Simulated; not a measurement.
All numbers below come from an electronic-structure code, DFT PBE, scalar-relativistic, plane waves, PAW. All cells share a 420 eV cutoff and Γ-centred k meshes spaced at most about 0.3 Å⁻¹ (about 0.25 or finer for metals, 2π included). Collinear spin in cells that started with moments and kept them past the coarse steps, no spin elsewhere.

Temperature and zero-point effects are left out. All come from trial cells, and lower structures may exist.

Question: These unrelaxed guesses for TiPb3O are each relaxed within their symmetry. Order them by the energy at which they end, lowest first.
A.

```xyz
5
Lattice="3.2095 -3.2483 0.0000 3.2095 3.2483 0.0000 0.0000 0.0000 4.5728" Properties=species:S:1:pos:R:3 pbc="T T T"
Ti    0.0000    0.0000    2.2864
Pb    0.0000    0.0000    0.0000
Pb    1.6048    1.6241    2.2864
Pb    1.6048   -1.6241    2.2864
O     3.2095    0.0000    0.0000
```

B.

```xyz
5
Lattice="4.9853 0.0000 0.0000 0.0000 4.9853 0.0000 0.0000 0.0000 4.9853" Properties=species:S:1:pos:R:3 pbc="T T T"
Ti    0.0000    0.0000    0.0000
Pb    0.0000    2.4926    2.4926
Pb    2.4926    2.4926    0.0000
Pb    2.4926    0.0000    2.4926
O     2.4926    2.4926    2.4926
```

C.

```xyz
5
Lattice="4.5678 0.0000 0.0000 0.0000 4.5678 0.0000 0.0000 0.0000 4.5678" Properties=species:S:1:pos:R:3 pbc="T T T"
Ti    2.2839    2.2839    2.2839
Pb    2.2839    2.2839    0.0000
Pb    0.0000    2.2839    2.2839
Pb    2.2839    0.0000    2.2839
O     0.0000    0.0000    0.0000
```

Answer: B (ends in Pm-3m, antiperovskite type, 0 meV/atom), A (ends in Cmmm, 0.57 eV/atom), C (ends in Pm-3m, antiperovskite type, 0.59 eV/atom). Even the lowest end lies +0.04 eV/atom against the elements.

These runs have no spin–orbit coupling, which can matter for Pb. The magnetic state reached may not be the lowest. Cells relaxed within their symmetry can be saddle points. Some types were kept out of the candidates beforehand, so the set may lack a known form.

Time and hardware: 3 of the runs behind this (PBE cell relaxation; inputs of 5 atoms) needed 90 s to 4.9 min of wall time each, on one thread of Intel Xeon Platinum 8488C (Sapphire Rapids). Launch command: `dft run input.yaml --threads 1 --pin off --max-ram 2560MiB --backend cpu --events-out ev --progress --plain --runs-dir out`. The hosts were shared with other jobs. The program was a development build.
